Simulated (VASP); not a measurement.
NaCl, 4 atoms in the cell. The structure is hexagonal, space group P6_3/mmc (No. 194). The conventional cell has a = 4.779 Å, b = 4.779 Å, c = 5.657 Å, α = 90.00°, β = 90.00°, γ = 120.00°. Na (site symmetry -6m2) has 5 Cl at 2.76 to 2.83 Å as nearest neighbours. Cl (site symmetry -6m2) is surrounded by 5 Na at 2.76 to 2.83 Å. The cell was built by a generator and needn't be a form met in nature.

| Property | Result |
| --- | --- |
| Program | VASP 6.6.1 |
| Task | single point |
| Functional | PBE |
| Potentials or basis | VASP PAW PBE potentials, release 64 (Na_pv, Cl) |
| Cutoff | 520 eV |
| k mesh | 6 × 6 × 4 |
| Occupations | gaussian, width 0.02 eV |
| Spin | no spin polarisation |
| Dipole correction | no |
| Further INCAR settings | ALGO = Normal; EDIFF = 1e-06; NBANDS = 22 |

Potentials or basis: VASP PAW PBE potentials, release 64 (Na_pv, Cl).

The run is started by

```bash
$ cat potpaw_PBE.64/Na_pv/POTCAR potpaw_PBE.64/Cl/POTCAR > POTCAR
$ mpirun -np 1 vasp_std > vasp.out
```

Hardware: 1 thread of Intel(R) Xeon(R) Platinum 8488C (Sapphire Rapids), with other jobs on the host.

Task: How long does it take, and how much memory?

Result: Run time: 27 s on 1 thread of Intel(R) Xeon(R) Platinum 8488C (Sapphire Rapids), with other jobs on the host, peak memory 0.22 GiB. Counts: scf iterations 14, k points 21.
